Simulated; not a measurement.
The elements of this relaxed trial sheet are hidden behind letters. The sheet is periodic along a and b; c holds vacuum.

```
lattice vectors (Å)
   3.1303    0.0000    0.0000
  -1.5652    2.7109    0.0000
   0.0000    0.0000   33.4876
fractional positions
X 0.0000 0.0000 0.3236
X 0.0000 0.0000 0.2438
Z 0.3333 0.6667 0.3524
Z 0.3333 0.6667 0.2150
```

All numbers below come from DFT PBE, scalar-relativistic, plane waves, PAW. Cutoff 420 eV, Γ-centred 18×18×1 mesh (4-atom cell), Gaussian smearing of 0.10 eV, no spin polarisation.

```
Layer group                                : p-6m2 (No. 78)
In-plane cell                              : a = 3.130 Å, b = 3.130 Å, γ = 120.0°
Area per atom                              : 2.12 Å²
Thickness between the outermost nuclei     : 4.60 Å
Energy over the elements                   : −1.40 eV/atom
Gap on the 18×18×1 mesh of the 4-atom cell : 0 eV (a metal)
```

Energies are uncorrected and count from the elements' standard states at the same level.

Question: X is a d-block element of period 6 and Z is a p-block element of period 2. Which elements are they?

Answer: X = Ta, Z = O, so the formula is TaO. Ta at height 3.64 Å has 3 O at 2.05 Å; O at height 4.60 Å has 3 Ta at 2.05 Å. Other elements may fit the hints; this set was computed.

These runs have no spin–orbit coupling, which can matter for Ta. The cell is a metal run without spin; a magnetic state may lie lower. Symmetry constrained the relaxation, so the result can be a saddle point.

Wall times with 4 atoms in the input, where recorded: PBE single point, 33 s; PBE cell relaxation (2 runs), 3.1 to 10 min each. They ran on one thread of AMD EPYC 7R43 (Zen 3). Launch command: `dft run input.yaml --threads 1 --pin off --max-ram 2048MiB --backend cpu --events-out ev --progress --plain --runs-dir out`. Each time covers all that its run computed. The hosts were shared, and the program was a development build.
